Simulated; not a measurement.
## LiNbO2 at a changed volume: 93Nb nuclear quadrupole resonance

Cell: a diffraction structure from the COD, relaxed with PBE at fixed cell and then changed (volume scaled by 1.06, ions relaxed).

Space group P6_3/mmc (No. 194); a = 2.9783, c = 10.6641 Å, γ = 120.00°.

| site | Wyckoff | site symmetry | x | y | z |
| --- | --- | --- | --- | --- | --- |
| Li | 2a | -3m. | 0.0000 | 0.0000 | 0.0000 |
| Nb | 2d | -6m2 | 0.3333 | 0.6667 | 0.7500 |
| O | 4f | 3m. | 0.3333 | 0.6667 | 0.1262 |

One atom of each set is listed.

All values are calculated (DFT, PBE, plane waves and PAW, scalar-relativistic, collinear spin, 420 eV cutoff, Γ-centred 12×12×3 k-points, Fermi–Dirac smearing 0.02 eV), not measured. Start moments as typed (μB): 2 on each Nb, none on the rest.

93Nb: I = 9/2, Q = -320.0 mb (year-2017 value). Static lattice, zero field.

Q: At which frequencies do the 93Nb NQR lines lie?

A: For I = 9/2 and η = 0 the lines are |C_Q|/24 times 1, 2, 3 and 4; η shifts the lowest up most.

```
site  atoms  V_zz (10²¹ V/m²)  C_Q (MHz)     η  line frequencies (MHz)
  Nb      2              4.64      -35.9  0.00  1.50, 3.00, 4.49, 5.99
```

An axis of threefold or higher order runs through Nb, so V_zz lies along it and η is zero.

Without spin–orbit coupling (the program notes it for Nb) the gradients can shift by some per cent, and by up to a factor of two, as the program warns. At this changed cell the PBE pressure is -8 GPa. The start moments die out, and the run ends without spin.

The relaxation (3 steps) took 25 s of wall time (25 s of CPU time) and 0.6 GiB at its peak, on 1 thread of Intel Xeon Platinum 8488C (Sapphire Rapids) (x86_64; 16 cores open to the job, memory cap 3.0 GiB, no GPU), a shared host with a load of 0.2 a core.
